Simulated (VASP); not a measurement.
# SiC (Imm2) in VASP: settings compared

Aim: see how the results for SiC move with the level of theory and the settings. Levels: LDA, PBE. Tasks: relaxation of cell and atoms, electrostatic potential.

Program: VASP 6.6.1. These are calculated values, not measurements. Logs are shortened: lines on timing, memory, paths and dates and some standing lists are left out, and cuts for length are marked.

### 1 Starting point

Symmetry: Imm2, No. 44, orthorhombic system. The conventional cell has a = 2.673 Å, b = 3.464 Å, c = 4.899 Å, α = 90.00°, β = 90.00°, γ = 90.00°. Si (site symmetry mm2) has 2 C at 1.81 Å as nearest neighbours. C (site symmetry mm2) is surrounded by 2 Si at 1.81 Å.

Measurements of this composition are mostly on another form, of space group No. 186.

### 2 Relaxation of cell and atoms, LDA

The input, INCAR:

```
SYSTEM = SiC
PREC = Accurate ; ENCUT = 220
EDIFF = 1E-7 ; ISMEAR = 0
SIGMA = 0.02 ; LREAL = .FALSE.
LASPH = .TRUE. ; NELM = 100
ALGO = Normal ; ISIF = 3
LWAVE = .FALSE. ; LCHARG = .FALSE.
IBRION = 2 ; NSW = 60
EDIFFG = -0.02 ; LATTICE_CONSTRAINTS = .FALSE. .FALSE. .TRUE.
```

The input, KPOINTS:

```
Automatic mesh
0
G
  3 2 4
  0 0 0
```

The input, POSCAR:

```
SiC
1.0
    3.4640085065      0.0000000000      0.0000000000
    0.0000000000      4.8988478100      0.0000000000
    0.0000000000      0.0000000000      2.6725467806
Si C
2 2
Direct
    0.0000000000      0.0000000000      0.0000000000
    0.5000000000      0.5000000000      0.5000000000
    0.0000000000      0.2500000000      0.5000000000
    0.5000000000      0.7500000000      0.0000000000
```

Potentials or basis: VASP PAW LDA potentials, release 64 (Si, C).

Command:

```sh
$ cat potpaw_LDA.64/Si/POTCAR potpaw_LDA.64/C/POTCAR > POTCAR
$ mpirun -np 1 vasp_std > vasp.out
```

OUTCAR:

```text
SYSTEM = SiC
   PREC = Accurate
   ENCUT = 220
   EDIFF = 1E-7
   ISMEAR = 0
   LREAL = .FALSE.
   LASPH = .TRUE.
   NELM = 100
   ISIF = 3
   IBRION = 2
   NSW = 60
   EDIFFG = -0.02

 ion  position               nearest neighbor table
   1  0.000  0.000  0.000-   3 1.81   3 1.81   4 2.12   4 2.12
   2  0.500  0.500  0.500-   4 1.81   4 1.81   3 2.12   3 2.12
   3  0.000  0.250  0.500-   1 1.81   1 1.81   2 2.12   2 2.12
   4  0.500  0.750  0.000-   2 1.81   2 1.81   1 2.12   1 2.12

  LATTYP: Found a simple orthorhombic cell.
 ALAT       =     2.6725467806
 B/A-ratio  =     1.2961451345
 C/A-ratio  =     1.8330260280

  Lattice vectors:

 A1 = (   0.0000000000,   0.0000000000,   2.6725467806)
 A2 = (   3.4640085065,   0.0000000000,   0.0000000000)
 A3 = (   0.0000000000,   4.8988478100,   0.0000000000)

Analysis of symmetry for initial positions (statically):
=====================================================================
 Subroutine PRICEL returns following result:

  LATTYP: Found a body centered orthorhombic cell.
 ALAT       =     2.6725467806
 B/A-ratio  =     1.2961451345
 C/A-ratio  =     1.8330260280

  Lattice vectors:

 A1 = (  -1.7320042533,  -2.4494239050,  -1.3362733903)
 A2 = (   1.7320042533,  -2.4494239050,   1.3362733903)
 A3 = (  -1.7320042533,   2.4494239050,   1.3362733903)

   2 primitive cells build up your supercell.

 Routine SETGRP: Setting up the symmetry group for a
 simple orthorhombic supercell.

 Subroutine GETGRP returns: Found  4 space group operations
 (whereof  4 operations were pure point group operations)
 out of a pool of  8 trial point group operations.

The static configuration has the point symmetry C_2v.

Analysis of symmetry for dynamics (positions and initial velocities):
=====================================================================
 Subroutine PRICEL returns following result:

  LATTYP: Found a body centered orthorhombic cell.
 ALAT       =     2.6725467806
 B/A-ratio  =     1.2961451345
 C/A-ratio  =     1.8330260280

  Lattice vectors:

 A1 = (  -1.7320042533,  -2.4494239050,  -1.3362733903)
 A2 = (   1.7320042533,  -2.4494239050,   1.3362733903)
 A3 = (  -1.7320042533,   2.4494239050,   1.3362733903)

   2 primitive cells build up your supercell.

 Routine SETGRP: Setting up the symmetry group for a
 simple orthorhombic supercell.

 Subroutine GETGRP returns: Found  4 space group operations
 (whereof  4 operations were pure point group operations)
 out of a pool of  8 trial point group operations.

The dynamic configuration has the point symmetry C_2v.

 Subroutine INISYM returns: Found  4 space group operations
 (whereof  4 operations are pure point group operations),
 and found     2 'primitive' translations

----------------------------------------------------------------------------------------

                                     Primitive cell

  volume of cell :      22.6761

  direct lattice vectors                    reciprocal lattice vectors
    -1.732004253 -2.449423905 -1.336273390    -0.288682894 -0.204129632  0.000000000
     1.732004253 -2.449423905  1.336273390    -0.000000000 -0.204129632  0.374174928
    -1.732004253  2.449423905  1.336273390    -0.288682894  0.000000000  0.374174928

  length of vectors
     3.284074112  3.284074112  3.284074112     0.353562894  0.426234423  0.472593578

  position of ions in fractional coordinates (direct lattice)
     0.000000000  0.000000000  0.000000000
     0.750000000  0.250000000  0.500000000

  ion indices of the primitive-cell ions
   primitive index   ion index
                 1           1
                 2           3

----------------------------------------------------------------------------------------

 KPOINTS: Automatic mesh

Automatic generation of k-mesh.
 Grid dimensions read from file:
 generate k-points for:    3    2    4

 Generating k-lattice:

  Cartesian coordinates                     Fractional coordinates (reciprocal lattice)
     0.096227631  0.000000000  0.000000000     0.333333333  0.000000000  0.000000000
     0.000000000  0.102064816  0.000000000     0.000000000  0.500000000  0.000000000
     0.000000000  0.000000000  0.093543732     0.000000000  0.000000000  0.250000000

  Length of vectors
     0.096227631  0.102064816  0.093543732

  Shift w.r.t. Gamma in fractional coordinates (k-lattice)
     0.000000000  0.000000000  0.000000000

 Subroutine IBZKPT returns following result:
 ===========================================

 Found     12 irreducible k-points:

 Following reciprocal coordinates:
            Coordinates               Weight
  0.000000  0.000000  0.000000      1.000000
  0.333333  0.000000  0.000000      2.000000
  0.000000  0.500000  0.000000      1.000000
  0.333333  0.500000  0.000000      2.000000
  0.000000  0.000000  0.250000      2.000000
  0.333333  0.000000  0.250000      4.000000
  0.000000  0.500000  0.250000      2.000000
  0.333333  0.500000  0.250000      4.000000
  0.000000  0.000000  0.500000      1.000000
  0.333333  0.000000  0.500000      2.000000
  0.000000  0.500000  0.500000      1.000000
  0.333333  0.500000  0.500000      2.000000
   k-points           NKPTS =     12   k-points in BZ     NKDIM =     12   number of bands    NBANDS=     12
   number of dos      NEDOS =    301   number of ions     NIONS =      4
   total plane-waves  NPLWV =   6048
   dimension x,y,z NGX =    18 NGY =   24 NGZ =   14
   dimension x,y,z NGXF=    36 NGYF=   48 NGZF=   28
   ions per type =               2   2
   NGX,Y,Z   is equivalent  to a cutoff of   8.64,  8.14,  8.71 a.u.
   NGXF,Y,Z  is equivalent  to a cutoff of  17.28, 16.29, 17.42 a.u.
 SYSTEM =  SiC
   PREC   = accura    normal or accurate (medium, high low for compatibility)
   ISTART =      0    job   : 0-new  1-cont  2-samecut
   ICHARG =      2    charge: 1-file 2-atom 10-const
   ISPIN  =      1    spin polarized calculation?
   LNONCOLLINEAR =      F non collinear calculations
   LSORBIT =      F    spin-orbit coupling
   LASPH  =      T    aspherical Exc in radial PAW
   ENCUT  =  220.0 eV  16.17 Ry    4.02 a.u.   4.19  5.92  3.23*2*pi/ulx,y,z
   NELM   =    100;   NELMIN=  2; NELMDL= -5     # of ELM steps
   EDIFF  = 0.1E-06   stopping-criterion for ELM
   LREAL  =      F    real-space projection
   EDIFFG = -.2E-01   stopping-criterion for IOM
   NSW    =     60    number of steps for IOM
   IBRION =      2    ionic relax: 0-MD 1-quasi-New 2-CG
   NFREE  =      1    steps in history (QN), initial steepest desc. (CG)
   ISIF   =      3    stress and relaxation
   ISYM   =      2    0-nonsym 1-usesym 2-fastsym
   POTIM  = 0.5000    time-step for ionic-motion
   TEBEG  =    0.0;   TEEND  =   0.0 temperature during run
   PSTRESS=    0.0 pullay stress
   NELECT =      16.0000    total number of electrons
   NUPDOWN=      -1.0000    fix difference up-down
   EMIN   =  10.00;   EMAX   =-10.00  energy-range for DOS
   EFERMI =   0.00;   METHOD = LEGACY
   ISMEAR =     0;   SIGMA  =   0.02  broadening in eV -4-tet -1-fermi 0-gaus
   EFERMI_NEDOS =   21; number of points for ismear=-14 and -15
   IALGO  =     38    algorithm
   IMIX   =      4    mixing-type and parameters
     AMIX     =   0.40;   BMIX     =  1.00
     AMIX_MAG =   1.60;   BMIX_MAG =  1.00
  volume/ion in A,a.u.               =      11.34        76.51
  Fermi-wavevector in a.u.,A,eV,Ry     =   1.156775  2.185987 18.206330  1.338128
  Thomas-Fermi vector in A             =   2.293392
   LORBIT       =      0    0 simple, 1 ext, 2 COOP (PROOUT), +10 PAW based schemes
   GGA     = CA    functional components
   LHFCALC =     F    Hartree Fock is set to
   AEXX    =    0.0000 exact exchange contribution
   IVDW    =     0    specifies the selected vdW correction
   LEPSILON=     F    determine dielectric tensor
   LRPA    =     F    only Hartree local field effects (RPA)
 conjugate gradient relaxation of ions
 non-spin polarized calculation
 Gauss-broadening in eV      SIGMA  =   0.02
  energy-cutoff  :      220.00
  volume of cell :       45.35
 maximum number of plane-waves:       350
 NGX is ok and might be reduce to    18
   NGX =  9   NGY = 11   NGZ =  7

--------------------------------------- Ionic step        1  -------------------------------------------

 number of electron      16.0000008 magnetization

 Free energy of the ion-electron system (eV)
  ---------------------------------------------------
  ext. energy  EPLUGINS =         0.00000000
  ---------------------------------------------------
  free energy    TOTEN  =       -30.11176455 eV

  energy without entropy =      -30.11176455  energy(sigma->0) =      -30.11176455

------------------------ aborting loop because EDIFF is reached ----------------------------------------

  FORCE on cell =-STRESS in cart. coord.  units (eV):
  Direction    XX          YY          ZZ          XY          YZ          ZX
  --------------------------------------------------------------------------------------
  -------------------------------------------------------------------------------------
  Total      -19.8537085    -17.4481753     12.7524827      0.0000000      0.0000000      0.0000000
  in kB     -701.3810200   -616.3996526    450.5127755      0.0000000      0.0000000      0.0000000
  external PRESSURE =    -289.0892990 kB  Pullay stress =       0.0000000 kB
[... 289 lines left out ...]
  energy  without entropy=      -30.5396544656  energy(sigma->0) =      -30.53965447

--------------------------------------- Ionic step        9  -------------------------------------------

 number of electron      15.9999998 magnetization

 Free energy of the ion-electron system (eV)
  ---------------------------------------------------
  ext. energy  EPLUGINS =         0.00000000
  ---------------------------------------------------
  free energy    TOTEN  =       -30.53967933 eV

  energy without entropy =      -30.53967933  energy(sigma->0) =      -30.53967933

 E-fermi :   7.8898     XC(G=0): -10.9403

 val. band max:        7.7597759727   @ k =   0.3333   0.0000   0.0000
 cond. band min:       8.0632932745   @ k =   0.0000   0.0000   0.0000
 fundamental gap:      0.3035173018
 Fermi energy:         7.8897625268

 k-point     1 :       0.0000    0.0000    0.0000
  band No.  band energies     occupation
      1      -7.9364      2.00000
      2      -4.2269      2.00000
      3      -1.6414      2.00000
      4       2.8594      2.00000
      5       5.8997      2.00000
      6       6.0390      2.00000
      7       6.1687      2.00000
      8       7.3599      2.00000
      9       8.0633      0.00000
     10       8.7825      0.00000
     11      10.7609      0.00000
     12      12.8145      0.00000
[... 194 lines left out ...]
  FREE ENERGIE OF THE ION-ELECTRON SYSTEM (eV)
  ---------------------------------------------------
  free  energy   TOTEN  =       -30.5396793307 eV

  energy  without entropy=      -30.5396793307  energy(sigma->0) =      -30.53967933

 reached required accuracy - stopping structural energy minimisation
```

Wall time 6.5 s (1 thread of Intel Xeon Platinum 8488C (Sapphire Rapids), shared host); peak memory 0.11 GiB.

The run converged, but a check on its numbers failed (symmetry, net force, bounds or a known fault of this set-up), so they aren't taken as properties of the crystal.

Caveat: the k mesh is coarse (spacing up to 0.64 Å⁻¹), so the values aren't converged; the cutoff lies under the usual one of these potentials, so the numbers hold a large basis-set error; the pressure on the cell as given is tens of GPa; an odd mesh through Γ misses points on the zone boundary, where band edges often lie.

(Continued in part 2 of 2.)
